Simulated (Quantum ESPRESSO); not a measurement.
# BP (F-43m): zone-centre phonons, part 2 of 4

Aim: the zone-centre modes of BP (F-43m).

Quantum ESPRESSO 7.5; DFT LDA, scalar-relativistic, plane waves, PseudoDojo norm-conserving pseudopotentials.

So far. Step 2 (A first look): A gap of 1.3 eV opens on this mesh, so the crystal is taken as an insulator; the start stands at -5.4 GPa. Step 4 (Ground state): The cell stands at -0.01 GPa, close enough for phonons.

## (5) Linear response at Γ

At q = 0 one unit cell holds all displacements; symmetry groups them into irreducible representations that are solved one by one. The response to a field gives ε∞ and the Born charges, which polar modes need.

Contents of ph.in:

```
phonons
&INPUTPH
  prefix = 'x'
  outdir = './tmp'
  fildyn = 'g.dyn'
  tr2_ph = 1.0d-18
  epsil  = .true.
/
0.000000000000 0.000000000000 0.000000000000
```

Started as:

```bash
$ OMP_NUM_THREADS=1 mpirun -n 4 ph.x -nk 4 -in ph.in > ph.out
```

What it wrote:

```text
[banners, grids, parts of the stress and lines that vanish by symmetry left out]
[banner, memory and clock lines left out]
Program PHONON v.7.5

     ./tmp/x.save/

     IMPORTANT: XC functional enforced from input :
     Exchange-correlation= PW
                           (   1   4   0   0   0   0   0)
     Any further DFT definition will be discarded
     Please, verify this is what you really want

     G-vector sticks info

     Reading collected, re-writing distributed wavefunctions in ./tmp/

     Number and degeneracy of irreps per q-point
       N         xq(1)         xq(2)         xq(3)   N irreps
       1   0.000000000   0.000000000   0.000000000       2
        3   3

     Calculation of q =    0.0000000   0.0000000   0.0000000

     phonons

     bravais-lattice index     =            0
     lattice parameter (alat)  =       5.9958  a.u.
     unit-cell volume          =     152.4179 (a.u.)^3
     number of atoms/cell      =            2
     number of atomic types    =            2
     kinetic-energy cut-off    =      84.0000  Ry
     charge density cut-off    =     336.0000  Ry
     convergence threshold     =      1.0E-18
     beta                      =       0.7000
     number of iterations used =            4
     Exchange-correlation= PW
                           (   1   4   0   0   0   0   0)

     celldm(1)=    5.99584  celldm(2)=    0.00000  celldm(3)=    0.00000
     celldm(4)=    0.00000  celldm(5)=    0.00000  celldm(6)=    0.00000

     crystal axes: (cart. coord. in units of alat)
               a(1) = ( -0.7071  0.0000  0.7071 )
               a(2) = (  0.0000  0.7071  0.7071 )
               a(3) = ( -0.7071  0.7071  0.0000 )

     reciprocal axes: (cart. coord. in units 2 pi/alat)
               b(1) = ( -0.7071 -0.7071  0.7071 )
               b(2) = (  0.7071  0.7071  0.7071 )
               b(3) = ( -0.7071  0.7071 -0.7071 )

     Atoms inside the unit cell:

     Cartesian axes

     site n.  atom      mass           positions (alat units)
        1  B      10.8100   tau(    1) = (    0.00000    0.00000    0.00000  )
        2  P      30.9738   tau(    2) = (   -0.35355    0.35355    0.35355  )

     Computing dynamical matrix for
                    q = (   0.0000000   0.0000000   0.0000000 )

     25 Sym.Ops. (with q -> -q+G )

     G cutoff =  305.9710  (  15905 G-vectors)     FFT grid: ( 36, 36, 36)
     number of k points=    72
                       cart. coord. in units 2pi/alat
        k(    1) = (   0.0000000   0.0000000   0.0000000), wk =   0.0011574
        k(    2) = (  -0.0589256   0.0589256  -0.0589256), wk =   0.0092593
        k(    3) = (  -0.1178511   0.1178511  -0.1178511), wk =   0.0092593
        [... further k-points left out ...]

     PseudoPot. # 1 for B  read from file:
     ./pseudo/B.upf
     Pseudo is Norm-conserving + core correction, Zval =  3.0
     Using radial grid of 1498 points,  4 beta functions with:
                l(1) =   0
                l(2) =   0
                l(3) =   1
                l(4) =   1

     PseudoPot. # 2 for P  read from file:
     ./pseudo/P.upf
     Pseudo is Norm-conserving + core correction, Zval =  5.0
     Using radial grid of 1298 points,  6 beta functions with:
                l(1) =   0
                l(2) =   0
                l(3) =   1
                l(4) =   1
                l(5) =   2
                l(6) =   2

     Mode symmetry, T_d (-43m)  point group:

     Electric field:
     Dielectric constant
     Born effective charges as d Force / d E

     Atomic displacements:
     There are    2 irreducible representations

     Representation     1      3 modes -  To be done

     Representation     2      3 modes -  To be done

     Alpha used in Ewald sum =   2.8000

     Electric Fields Calculation

      iter #   1   av.it.:   6.8
      thresh= 1.000E-02 alpha_mix =  0.700 |ddv_scf|^2 =  1.155E-07

      iter #   2   av.it.:  11.7
      thresh= 3.399E-05 alpha_mix =  0.700 |ddv_scf|^2 =  2.127E-09

      iter #   3   av.it.:  11.8
      thresh= 4.612E-06 alpha_mix =  0.700 |ddv_scf|^2 =  4.839E-11

      iter #   4   av.it.:  12.0
      thresh= 6.957E-07 alpha_mix =  0.700 |ddv_scf|^2 =  2.365E-13

      iter #   5   av.it.:  11.3
      thresh= 4.864E-08 alpha_mix =  0.700 |ddv_scf|^2 =  1.157E-14

      iter #   6   av.it.:  11.4
      thresh= 1.076E-08 alpha_mix =  0.700 |ddv_scf|^2 =  4.655E-17

      iter #   7   av.it.:  11.6
      thresh= 6.823E-10 alpha_mix =  0.700 |ddv_scf|^2 =  1.035E-18

      iter #   8   av.it.:  11.7
      thresh= 1.017E-10 alpha_mix =  0.700 |ddv_scf|^2 =  2.951E-21

     End of electric fields calculation

          Dielectric constant in cartesian axis

          (       9.159297086       0.000000000      -0.000000000 )
          (       0.000000000       9.159297086       0.000000000 )
          (      -0.000000000       0.000000000       9.159297086 )

          Effective charges (d Force / dE) in cartesian axis without acoustic sum rule applied (asr)

           atom    1  B     Mean Z*:       -0.64515
      Ex  (       -0.64515        0.00000       -0.00000 )
      Ey  (        0.00000       -0.64515        0.00000 )
      Ez  (       -0.00000        0.00000       -0.64515 )
           atom    2  P     Mean Z*:        0.64151
      Ex  (        0.64151        0.00000        0.00000 )
      Ey  (        0.00000        0.64151       -0.00000 )
      Ez  (        0.00000        0.00000        0.64151 )

          Effective charges Sum: Mean:       -0.00364
             -0.00364        0.00000        0.00000
              0.00000       -0.00364        0.00000
             -0.00000        0.00000       -0.00364

          Effective charges (d Force / dE) in cartesian axis with asr applied:
           atom    1  B     Mean Z*:       -0.64333
      E*x (       -0.64333        0.00000       -0.00000 )
      E*y (       -0.00000       -0.64333        0.00000 )
      E*z (       -0.00000        0.00000       -0.64333 )
           atom    2  P     Mean Z*:        0.64333
      E*x (        0.64333       -0.00000        0.00000 )
      E*y (        0.00000        0.64333       -0.00000 )
      E*z (        0.00000       -0.00000        0.64333 )

     Representation #   1 modes #   1   2   3

     Self-consistent Calculation

      iter #   1   av.it.:   6.7
      thresh= 1.000E-02 alpha_mix =  0.700 |ddv_scf|^2 =  4.139E-08

      iter #   2   av.it.:  11.8
      thresh= 2.034E-05 alpha_mix =  0.700 |ddv_scf|^2 =  9.426E-10

      iter #   3   av.it.:  11.8
      thresh= 3.070E-06 alpha_mix =  0.700 |ddv_scf|^2 =  6.044E-11

      iter #   4   av.it.:  11.5
      thresh= 7.774E-07 alpha_mix =  0.700 |ddv_scf|^2 =  1.532E-13

      iter #   5   av.it.:  11.6
      thresh= 3.914E-08 alpha_mix =  0.700 |ddv_scf|^2 =  5.702E-15

      iter #   6   av.it.:  12.0
      thresh= 7.551E-09 alpha_mix =  0.700 |ddv_scf|^2 =  1.402E-17

      iter #   7   av.it.:  11.9
      thresh= 3.745E-10 alpha_mix =  0.700 |ddv_scf|^2 =  5.871E-19

     End of self-consistent calculation

     Convergence has been achieved

     Representation #   2 modes #   4   5   6

     Self-consistent Calculation

      iter #   1   av.it.:   7.0
      thresh= 1.000E-02 alpha_mix =  0.700 |ddv_scf|^2 =  4.173E-08

      iter #   2   av.it.:  12.1
      thresh= 2.043E-05 alpha_mix =  0.700 |ddv_scf|^2 =  1.651E-10

      iter #   3   av.it.:  12.1
      thresh= 1.285E-06 alpha_mix =  0.700 |ddv_scf|^2 =  1.002E-11

      iter #   4   av.it.:  12.1
      thresh= 3.165E-07 alpha_mix =  0.700 |ddv_scf|^2 =  6.767E-14

      iter #   5   av.it.:  12.1
      thresh= 2.601E-08 alpha_mix =  0.700 |ddv_scf|^2 =  1.670E-15

      iter #   6   av.it.:  12.2
      thresh= 4.087E-09 alpha_mix =  0.700 |ddv_scf|^2 =  7.048E-18

      iter #   7   av.it.:  11.9
      thresh= 2.655E-10 alpha_mix =  0.700 |ddv_scf|^2 =  2.750E-19

     End of self-consistent calculation

     Convergence has been achieved

     Number of q in the star =    1
     List of q in the star:
          1   0.000000000   0.000000000   0.000000000

          Dielectric constant in cartesian axis

          (       9.159297086       0.000000000      -0.000000000 )
          (       0.000000000       9.159297086       0.000000000 )
          (      -0.000000000       0.000000000       9.159297086 )

          Effective charges (d Force / dE) in cartesian axis without acoustic sum rule applied (asr)

           atom    1  B     Mean Z*:       -0.64515
      Ex  (       -0.64515        0.00000       -0.00000 )
      Ey  (        0.00000       -0.64515        0.00000 )
      Ez  (       -0.00000        0.00000       -0.64515 )
           atom    2  P     Mean Z*:        0.64151
      Ex  (        0.64151        0.00000        0.00000 )
      Ey  (        0.00000        0.64151       -0.00000 )
      Ez  (        0.00000        0.00000        0.64151 )

          Effective charges Sum: Mean:       -0.00364
             -0.00364        0.00000        0.00000
              0.00000       -0.00364        0.00000
             -0.00000        0.00000       -0.00364

          Effective charges (d Force / dE) in cartesian axis with asr applied:
           atom    1  B     Mean Z*:       -0.64333
      E*x (       -0.64333        0.00000       -0.00000 )
      E*y (       -0.00000       -0.64333        0.00000 )
      E*z (       -0.00000        0.00000       -0.64333 )
           atom    2  P     Mean Z*:        0.64333
      E*x (        0.64333       -0.00000        0.00000 )
      E*y (        0.00000        0.64333       -0.00000 )
      E*z (        0.00000       -0.00000        0.64333 )

     Diagonalizing the dynamical matrix

     q = (    0.000000000   0.000000000   0.000000000 )

 **************************************************************************
     freq (    1) =      -0.015881 [THz] =      -0.529728 [cm-1]
     freq (    2) =      -0.015881 [THz] =      -0.529728 [cm-1]
     freq (    3) =      -0.015881 [THz] =      -0.529728 [cm-1]
     freq (    4) =      24.617863 [THz] =     821.163527 [cm-1]
     freq (    5) =      24.617863 [THz] =     821.163527 [cm-1]
     freq (    6) =      24.617863 [THz] =     821.163527 [cm-1]
 **************************************************************************

     Mode symmetry, T_d (-43m)  point group:

     freq (   1-   3) =         -0.5  [cm-1]   --> T_2  G_15 P_4   I+R
     freq (   4-   6) =        821.2  [cm-1]   --> T_2  G_15 P_4   I+R
```

Wall time 45 s (4 MPI ranks of Intel Xeon Platinum 8375C at 2.90GHz (Ice Lake), shared host).

Numbers from this step:

* miss of the charge sum rule: 0.003640 e
* largest acoustic frequency at the zone centre before the sum rule: -0.53 cm⁻¹
* highest optical zone-centre mode (no LO-TO term): 821.2 cm⁻¹
* lowest optical zone-centre mode: 821.2 cm⁻¹
* mean high-frequency dielectric constant: 9.159
* largest Born charge in size (third of the trace): 0.6452 e

Born charge (rows field, columns displacement), before the sum rule (e), principal values of the symmetric part by kind of site:

```csv
atom,atoms with these values,low,middle,high,mean
B1,1,-0.6452,-0.6452,-0.6452,-0.6452
P2,1,0.6415,0.6415,0.6415,0.6415
```

In full for B1:

```
-0.6452  0.0000  0.0000
 0.0000 -0.6452  0.0000
 0.0000  0.0000 -0.6452
```

High-frequency dielectric tensor:

```
9.16 0.00 0.00
0.00 9.16 0.00
0.00 0.00 9.16
```

The acoustic modes at Γ come out as far as 0.5 cm⁻¹ from zero, where they should vanish, a small numerical error; the Born charges miss their sum rule by 0.0036 e, which is good.

## (6) Modes with the sum rule

A rigid shift of the crystal must cost nothing, but grids and finite bases break this; the acoustic sum rule is imposed before the matrix is diagonalised again. With Born charges the intensities follow, and the static dielectric tensor.

Contents of dynmat.in:

```
&INPUT
  fildyn = 'g.dyn'
  asr    = 'simple'
  fileig = 'dynmat.eig'
  lperm  = .true.
/
```

Started as:

```bash
$ dynmat.x -in dynmat.in > dynmat.out
```

What it wrote:

```text
[banner, memory and clock lines left out]
Program DYNMAT v.7.5

     Reading Dynamical Matrix from file g.dyn
     ...Force constants read
     ...epsilon and Z* read
     A direction for q was not specified:TO-LO splitting will be absent

     Polarizability (A^3 units)
     multiply by 0.268834 for Clausius-Mossotti correction
        14.665007    0.000000   -0.000000
         0.000000   14.665007    0.000000
        -0.000000    0.000000   14.665007

     IR activities are in (D/A)^2/amu units

# mode   [cm-1]    [THz]      IR
    1      0.00    0.0000    0.0000
    2      0.00    0.0000    0.0000
    3      0.00    0.0000    0.0000
    4    821.16   24.6179    1.1916
    5    821.16   24.6179    1.1916
    6    821.16   24.6179    1.1916

Electronic dielectric permittivity tensor (relative, adimensional)
         9.159297    0.000000   -0.000000
         0.000000    9.159297    0.000000
        -0.000000    0.000000    9.159297

 ... with zone-center polar mode contributions
         9.326166    0.000000    0.000000
         0.000000    9.326166    0.000000
         0.000000    0.000000    9.326166
```

The job ended after 0.64 s (1 thread).

Read from the output:

- mean static dielectric constant: 9.326

Unit eigenvectors of the mass-weighted matrix after the sum rule; no LO-TO term. The modes at Γ (shares of kinetic energy by element, %):

| mode | frequency (cm⁻¹) | symmetry | B % | P % |
| --- | --- | --- | --- | --- |
| 1 | 0.0 | acoustic | 26 | 74 |
| 2 | 0.0 | acoustic | 26 | 74 |
| 3 | 0.0 | acoustic | 26 | 74 |
| 4 | 821.2 | T2 | 74 | 26 |
| 5 | 821.2 | T2 | 74 | 26 |
| 6 | 821.2 | T2 | 74 | 26 |

Displacements in mode 4 (821.2 cm⁻¹), the largest set to 1:
```
B1   0.00  1.00  0.00
P2   0.00 -0.35  0.00
```

Degenerate modes summed, no LO-TO term. Infrared lines, with heights relative to the strongest:

```csv
position (cm⁻¹),lines merged,label,"IR intensity, relative"
821,3,T2,100
```

Static dielectric tensor (ions relaxed, fixed cell):

```
9.33 0.00 0.00
0.00 9.33 0.00
0.00 0.00 9.33
```

The rule moves no optical mode by more than 0.1 cm⁻¹.

## (7) Modes along a direction of q (1 0 0)

A longitudinal polar mode sets up a macroscopic field that stiffens it; the term hangs on the direction from which q goes to zero.

Contents of dynmat.in:

```
&INPUT
  fildyn = 'g.dyn'
  asr    = 'simple'
  fileig = 'dynmat.eig'
  q(1)   = 1.0
  q(2)   = 0.0
  q(3)   = 0.0
/
```

Started as:

```bash
$ dynmat.x -in dynmat.in > dynmat.out
```

What it wrote:

```text
[banner, memory and clock lines left out]
Program DYNMAT v.7.5

     Reading Dynamical Matrix from file g.dyn
     ...Force constants read
     ...epsilon and Z* read

     Polarizability (A^3 units)
     multiply by 0.268834 for Clausius-Mossotti correction
        14.665007    0.000000   -0.000000
         0.000000   14.665007    0.000000
        -0.000000    0.000000   14.665007

     IR activities are in (D/A)^2/amu units

# mode   [cm-1]    [THz]      IR
    1      0.00    0.0000    0.0000
    2      0.00    0.0000    0.0000
    3      0.00    0.0000    0.0000
    4    821.16   24.6179    1.1916
    5    821.16   24.6179    1.1916
    6    828.61   24.8411    1.1916
```

Elapsed: 0.66 s, on 1 thread.

Numbers from this step:

```
highest mode moved by the LO-TO term : 828.6 cm⁻¹
```

Zone-centre frequencies as printed; negative means imaginary. Modes:

```
mode  frequency (cm⁻¹)
   1                 0
   2                 0
   3                 0
   4             821.2
   5             821.2
   6             828.6
```

The field moves one mode, from 821 to 829 cm⁻¹; the others stay.

## (8) Ground state, volume × 0.94

Bonds stiffen under compression, so frequencies follow the volume; the atoms are not relaxed anew.

Contents of scf.in:

```
&CONTROL
  calculation = 'scf'
  prefix      = 'x'
  outdir      = './tmp'
  pseudo_dir  = './pseudo'
  tprnfor     = .true.
  tstress     = .true.
/
&SYSTEM
  ibrav       = 0
  nat         = 2
  ntyp        = 2
  ecutwfc     = 84.0
  occupations = 'fixed'
  nbnd        = 6
/
&ELECTRONS
  conv_thr         = 1.0d-12
  mixing_beta      = 0.7
  electron_maxstep = 100
/
ATOMIC_SPECIES
 B      10.8100  B.upf
 P      30.9738  P.upf
CELL_PARAMETERS angstrom
    -2.197754018    0.000000000    2.197754018
     0.000000000    2.197754018    2.197754018
    -2.197754018    2.197754018    0.000000000
ATOMIC_POSITIONS crystal
 B      0.000000000   0.000000000   0.000000000
 P      0.250000000   0.250000000   0.250000000
K_POINTS automatic
 12 12 12 0 0 0
```

Started as:

```bash
$ OMP_NUM_THREADS=1 mpirun -n 4 pw.x -nk 4 -in scf.in > scf.out
```

What it wrote:

```text
[banners, grids, parts of the stress and lines that vanish by symmetry left out]
[banner, memory and clock lines left out]
Program PWSCF v.7.5

[...]
kinetic-energy cutoff     =      84.0000  Ry
     charge density cutoff     =     336.0000  Ry
     scf convergence threshold =      1.0E-12
[...]
Exchange-correlation= SLA  PW   NOGX NOGC
                           (   1   4   0   0   0   0   0)
[...]
24 Sym. Ops. (no inversion) found
[...]
number of k points=    72
[...]
End of self-consistent calculation
[...]
highest occupied, lowest unoccupied level (ev):    10.3546   11.4349
!    total energy              =     -19.88854771 Ry
[...]
convergence has been achieved in  11 iterations
[...]
atom    1 type  1   force =     0.00000000    0.00000000   -0.00000000
     atom    2 type  2   force =     0.00000000    0.00000000    0.00000000
     Total force =     0.000000     Total SCF correction =     0.000000
[...]
total   stress  (Ry/bohr**3)                   (kbar)     P=      121.19
[...]
XML data file, charge density, pseudopotentials, collected wavefunctions
```

Elapsed: 5 s, on 4 MPI ranks.

Numbers from this step:

* volume per atom: 10.62 Å³
* pressure: 12.12 GPa
* gap on the k-mesh: 1.080 eV

(Part 2 of 4 ends here.)

[Host names and launcher messages were left out of these logs when they were recorded.]

[Logs are printed without paths, hosts, clocks, repeated set-up lines and the standing remarks that a program may print on its own settings, such as how far it seeks lower states.]

[Hosts, paths, dates, database ids (printed as entryN), source tags and the programs' standing remarks are cut or masked in the printed files.]
